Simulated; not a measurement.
# CuTe: the cost of one run

Computed with an electronic-structure code (DFT PBE+U (U_eff = 5 eV on Cu d), plane waves, PAW, unless a step's input says otherwise).

### 1 Starting point

It takes space group P4_2/mmc (No. 131, tetragonal). Conventional cell: a = 4.659 Å, b = 4.659 Å, c = 5.801 Å, α = 90.00°, β = 90.00°, γ = 90.00°. Cu (site symmetry mmm) has 4 Te at 2.74 Å as nearest neighbours. Around Te (site symmetry -4m2) lie 4 Cu at 2.74 Å and 2 Te at 2.90 Å.

Coordinates:

```
CELL_PARAMETERS angstrom
4.65913 0.00000 0.00000
0.00000 4.65913 0.00000
0.00000 0.00000 5.80063
ATOMIC_POSITIONS crystal
Cu 0.00000 0.50000 0.00000
Cu 0.50000 0.00000 0.50000
Te 0.00000 0.00000 0.25000
Te 0.00000 0.00000 0.75000
```

Magnetic order typed: opposed in the cell.

An earlier series on this cell reached its lowest free state from «random orbitals: fully mixed, first filling», perhaps among other starts (it ended without moments).

### 2 Random orbitals: single harmonics, second filling

Input file input.yaml:

```yaml
crystal:
  lattice:
    - [4.65913043, 0.0, 0.0]
    - [0.0, 4.65913043, 0.0]
    - [0.0, 0.0, 5.80062831]
  atoms:
    - { symbol: Cu, position: [0.0, 0.5, 0.0], spin: 1.0 }
    - { symbol: Cu, position: [0.5, 0.0, 0.5], spin: -1.0 }
    - { symbol: Te, position: [0.0, 0.0, 0.25] }
    - { symbol: Te, position: [0.0, 0.0, 0.75] }
basis:
  ecutwfc: 420
  ecutrho_ratio: 4
kpoints:
  mp_grid: { grid: [4, 4, 4] }
hamiltonian:
  xc: pbe
  hubbard:
    sites:
      - { site: 0, l: d, u_eff: 5.0, starting_ns: [{ spin: up, occupation_matrix: s0up }, { spin: down, occupation_matrix: s0down }] }
      - { site: 1, l: d, u_eff: 5.0, starting_ns: [{ spin: up, occupation_matrix: s1up }, { spin: down, occupation_matrix: s1down }] }
    occupation_matrices:
      s0up:
        matrix:
          - [0.97, 0.0, 0.0, 0.0, 0.0]
          - [0.0, 0.97, 0.0, 0.0, 0.0]
          - [0.0, 0.0, 0.97, 0.0, 0.0]
          - [0.0, 0.0, 0.0, 0.97, 0.0]
          - [0.0, 0.0, 0.0, 0.0, 0.97]
      s0down:
        matrix:
          - [0.97, 0.0, 0.0, 0.0, 0.0]
          - [0.0, 0.97, 0.0, 0.0, 0.0]
          - [0.0, 0.0, 0.97, 0.0, 0.0]
          - [0.0, 0.0, 0.0, 0.02, 0.0]
          - [0.0, 0.0, 0.0, 0.0, 0.97]
      s1up:
        matrix:
          - [0.02, 0.0, 0.0, 0.0, 0.0]
          - [0.0, 0.97, 0.0, 0.0, 0.0]
          - [0.0, 0.0, 0.97, 0.0, 0.0]
          - [0.0, 0.0, 0.0, 0.97, 0.0]
          - [0.0, 0.0, 0.0, 0.0, 0.97]
      s1down:
        matrix:
          - [0.97, 0.0, 0.0, 0.0, 0.0]
          - [0.0, 0.97, 0.0, 0.0, 0.0]
          - [0.0, 0.0, 0.97, 0.0, 0.0]
          - [0.0, 0.0, 0.0, 0.97, 0.0]
          - [0.0, 0.0, 0.0, 0.0, 0.97]
    ns_hold: { iters: 12 }
scf:
  occupations: { method: gaussian, width: 0.05 }
  lower_state_search: "off"
  max_iter: 150
output:
  forces: true
  stress: true
  eigenvalues: true
  populations: true
  hubbard: { sites: [{ site: 0, l: d }, { site: 1, l: d }] }
magnetization:
  spin_polarized: true
```

The typed matrices put 0.97 on the chosen orbitals and 0.02 on the others, and are held for 12 cycles.

Launch:

```bash
dft run input.yaml --threads 2 --pin off --max-ram 3072MiB --backend cpu --events-out ev --progress --plain --runs-dir out
```

**Question.** How long does this run take on 2 threads of Arm Neoverse N1, shared host, and how much memory does it need?

About 50 s, with a peak of 0.66 GiB.
